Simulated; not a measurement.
# What DFT gives for CaPd

```
Pd Ca
1.0
     3.43027    0.00000    0.00000
     0.00000    3.43027    0.00000
     0.00000    0.00000    3.84585
Pd Ca
1 1
Cartesian
  0.0000 0.0000 0.0000
  1.7151 1.7151 1.9229
```

Method: PBE, no spin polarisation; PAW, plane waves to 420 eV, 10×10×9 Γ-centred mesh, fermi-dirac occupations (width 0.1 eV), atoms fixed.

**Formation energy.** -0.64 eV an atom against the elements' usual phases (free molecules for gases, crystals otherwise, with no correction for O₂ or N₂), so it is bound against them; other compounds may still compete. Relaxing would lower it.
**Contacts.** Pd–Ca at 3.10 Å: least valence density 0.12 e/Å³ and ELF 0.09 there. Pd–Pd at 3.43 Å: least valence density 0.13 e/Å³ and ELF 0.26 there. Ca–Ca at 3.43 Å: least valence density 0.06 e/Å³ and ELF 0.07 there. Both are smooth PAW fields, read partly inside the augmentation spheres.
**Stress.** The pressure is -1.3 GPa (compression positive), so with the atoms held at these fractions the cell would first shrink. The principal stresses -4.3, 0.2, 0.2 GPa differ, so its shape would change too.
**At the Fermi level.** It is a metal, with about 0.79 states/eV a cell as the mean within 0.25 eV of the Fermi level.

Origin: a known structure type with other elements, at an estimated volume, so it need not be a known compound.

Timing: the run behind this (2 atoms in its input) took 7.2 s of wall time on one thread (processor not recorded). The program was a development build.
